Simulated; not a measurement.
Crystal: CoS2.

```
CELL_PARAMETERS angstrom
0.00000 2.85215 2.85215
2.85215 0.00000 2.85215
2.85215 2.85215 0.00000
ATOMIC_POSITIONS crystal
Co 0.00000 0.00000 0.00000
S 0.25000 0.25000 0.25000
S 0.75000 0.75000 0.75000
```

Measurements of this composition are mostly on another form, of space group No. 205.

Base run:

```yaml
Program: an electronic-structure code
Functional: LDA
Potentials_or_basis: built-in PAW
Cutoff: "420 eV (not typed: the program's choice for these potentials)"
k_mesh: 6 × 6 × 6
Occupations: gaussian, width 0.05 eV
Spin: collinear spin, ferromagnetic start
Starting_moments: "[2.0, 0.0, 0.0] μB"
Hubbard_terms: Co d U = 8 eV
```

Its results: band gap on the k mesh none (metal or under the smearing width); pressure 3.0 GPa; net moment 1.69 μB per cell; site moments Co +2.33; S -0.26 μB.

The run is repeated on the same cell with these changes: functional from LDA to PBEsol; hubbard terms from Co d U = 8 eV to Co d U = 4 eV. What comes out?

Band gap on the k mesh none (metal or under the smearing width); pressure -0.9 GPa; net moment 1.67 μB per cell; site moments Co +2.06; S -0.16 μB.

Several settings changed at once, so the effect can't be laid on one alone.

Caveats: the magnetic or orbital state may not be the lowest; a cell with one magnetic atom can't hold antiferromagnetic order, which such compounds often take; the PAW data sets come from PBE, with cores solved anew for the run's functional, which leaves a small shift of forces and pressure.

Wall times with 3 atoms in the input: LDA+U single point, 6.8 s; PBEsol+U single point, 10 s. They ran on 2 threads of Arm Neoverse V1. Launch command: `dft run input.yaml --threads 2 --pin off --max-ram 5632MiB --backend cpu --events-out ev --progress --plain --runs-dir out`. This isn't a like-for-like benchmark. The hosts were shared with other jobs. The program was a development build.
